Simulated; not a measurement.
Computed with DFT PBE, scalar-relativistic, plane waves, PAW. The screen uses 420 eV, coarse Γ-centred meshes (up to 0.6 Å⁻¹ on the start cell), Gaussian smearing of 0.2 eV, tolerances of 0.08 eV/Å and 0.8 GPa and 16 steps at most, with the symmetry of each start kept. No spin polarisation. Energies are free energies per atom, good to about 0.1 eV/atom between metallic cells, end volumes are rough, and groups of ends are read at 0.1 Å.

Two trial cells of Hf₅C₃, not yet relaxed:

Cell 1.

```cif
data_structure
_symmetry_space_group_name_H-M 'Pmmm'
_symmetry_Int_Tables_number 47
_cell_length_a 4.0635
_cell_length_b 4.1811
_cell_length_c 8.4199
_cell_angle_alpha 90.000
_cell_angle_beta 90.000
_cell_angle_gamma 90.000
_cell_volume 143.05
loop_
_atom_site_label
_atom_site_type_symbol
_atom_site_symmetry_multiplicity
_atom_site_Wyckoff_symbol
_atom_site_fract_x
_atom_site_fract_y
_atom_site_fract_z
_atom_site_occupancy
Hf1 Hf 1 c 0.00000 0.00000 0.50000 1
Hf2 Hf 1 a 0.00000 0.00000 0.00000 1
Hf3 Hf 1 f 0.50000 0.50000 0.00000 1
Hf4 Hf 2 s 0.50000 0.00000 0.74223 1
C1 C 2 r 0.00000 0.50000 0.76507 1
C2 C 1 h 0.50000 0.50000 0.50000 1
```

Cell 2.

```cif
data_structure
_symmetry_space_group_name_H-M 'C2/m'
_symmetry_Int_Tables_number 12
_cell_length_a 10.5217
_cell_length_b 4.7050
_cell_length_c 7.4388
_cell_angle_alpha 90.000
_cell_angle_beta 135.000
_cell_angle_gamma 90.000
_cell_volume 260.40
loop_
_atom_site_label
_atom_site_type_symbol
_atom_site_symmetry_multiplicity
_atom_site_Wyckoff_symbol
_atom_site_fract_x
_atom_site_fract_y
_atom_site_fract_z
_atom_site_occupancy
Hf1 Hf 4 i 0.20000 0.50000 0.60000 1
Hf2 Hf 4 i 0.90000 0.00000 0.20000 1
Hf3 Hf 2 b 0.00000 0.50000 0.00000 1
C1 C 4 i 0.80000 0.00000 0.40000 1
C2 C 2 a 0.00000 0.00000 0.00000 1
```

Problem. Does the order of the two change on relaxation?

Solution. As given, cell 2 is lower by 1.87 eV/atom. Relaxed, cell 2 is lower by 1.11 eV/atom, so the order holds. Cell 1 goes from Pmmm at 17.9 Å³/atom to Pmmm at 15.3 Å³/atom and gains 0.83 eV/atom. Cell 2 goes from C2/m at 16.3 Å³/atom to C2/m at 15.6 Å³/atom and gains 0.07 eV/atom. The closest pair in cell 1 goes from Hf–C at 2.84 Å to Hf–C at 2.46 Å. The closest pair in cell 2 goes from Hf–C at 2.35 Å to Hf–C at 2.24 Å. At the end: counting C atoms around Hf (those within 1.25 times the shortest such distance or 1.15 times the sum of covalent radii, 1.27 where that leaves under three; a plus sign parts nearer from farther groups; a slash parts the counts of unlike sites), cell 1 has Hf 4/4+2 and cell 2 has Hf 3/4.

Spin–orbit coupling, which can matter for Hf, is left out.

Time and hardware: of two of the runs behind this (PBE cell relaxation; inputs of 8 atoms), the shorter took 34 s of wall time and the longer 1.9 min, on one thread of Intel Xeon 6975P-C (Granite Rapids). Launch command: `dft run input.yaml --threads 1 --pin off --max-ram 2560MiB --backend cpu --events-out ev --progress --plain --runs-dir out`. The hosts were shared, so the times are rough. The program was a development build.
